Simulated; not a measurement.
A crystal relaxed with r2SCAN has space group Cm (No. 8) and a = 14.523 Å, b = 3.676 Å, c = 9.053 Å, β = 100.8°.

| atom | site | x | y | z |
| --- | --- | --- | --- | --- |
| Y | 2a | 0.1285 | 0.5000 | 0.5014 |
| La | 2a | 0.3667 | 0.0000 | 0.5089 |
| Y | 2a | 0.0273 | 0.0000 | 0.8182 |
| La | 2a | 0.1858 | 0.5000 | 0.1408 |
| La | 2a | 0.3036 | 0.0000 | 0.8562 |
| La | 2a | 0.4616 | 0.5000 | 0.1937 |
| Xx | 2a | 0.1319 | 0.0000 | 0.2963 |
| Xx | 2a | 0.3195 | 0.5000 | 0.0218 |
| Xx | 2a | 0.3191 | 0.5000 | 0.3506 |
| Xx | 2a | 0.4852 | 0.0000 | 0.3580 |
| Xx | 2a | 0.0356 | 0.5000 | 0.6731 |
| Xx | 2a | 0.4940 | 0.0000 | 0.9938 |
| Xx | 2a | 0.1656 | 0.0000 | 0.9656 |
| Xx | 2a | 0.2011 | 0.0000 | 0.6105 |
| Xx | 2a | 0.3745 | 0.5000 | 0.7109 |

r2SCAN gives an indirect gap of 3.95 eV, from k = (-0.104, 3/8, -0.344) to Y₂; the least direct gap is 4.15 eV at Y₂. With HSE06 the valence top lies at k = (-0.104, 3/8, -0.344) and the conduction bottom at Y₂, 5.00 eV higher; the smallest vertical gap, at Y₂, is 5.20 eV. With PBE0 the valence top lies at k = (-0.104, 3/8, -0.344) and the conduction bottom at Y₂, 5.75 eV higher; the smallest vertical gap, at Y₂, is 5.95 eV. Meshes: r2SCAN 8×8×4, HSE06 4×4×2, PBE0 4×4×2. r2SCAN's ε∞ is 4.2, 4.3 and 4.3 along x, y and z.

**Question.** Which element is Xx?
A. Se
B. O
C. Te
D. S

**Answer.** B. Xx is O: La4Y2O9 on the sites of the B-type structure (relaxed group Cm). Around Y lie 6 O at 2.24–2.62 Å; around La lie 7 O at 2.35–2.73 Å; around Y lie 6 O at 2.19–2.54 Å; around La lie 7 O at 2.39–2.85 Å; around La lie 7 O at 2.36–2.81 Å; around La lie 7 O at 2.34–2.72 Å; around O lie 3 La at 2.47–2.53 Å and 2 Y at 2.62 Å; around O lie 4 La at 2.34–2.39 Å (further sites aren't listed).

These are computed values for a spin-unpolarised cell that may be hypothetical; none is a measurement.

Spin-orbit coupling is left out.

Where an edge lies off the special points, it is a point of the mesh or the k point where a search put PBE's edge or least direct gap, reused for the other functionals, whose own edges may lie a little apart.

Coordinates of k points refer to the reciprocal vectors of the primitive cell of the runs.

The meshes of the hybrids are coarse, so their gaps aren't converged to the digits shown.

For a response run the program warns that the ground state's bands aren't all converged, so ε∞ carries an extra error.

Time and hardware: 7 timed runs behind this (inputs of 15 atoms) took 19 s to 2.9 min of wall time each (median 60 s), on one NVIDIA H100 GPU, with 2 threads of AMD EPYC 7R13 (Zen 3). For example: r2SCAN single point, 19 s; PBE band structure, 20 s; r2SCAN relaxation, 53 s; PBE relaxation, 60 s; PBE0 single point, 2 min; HSE06 single point, 2.2 min. The times give a sense of scale, and aren't a controlled comparison. The hosts were shared with other jobs. The program was a development build.
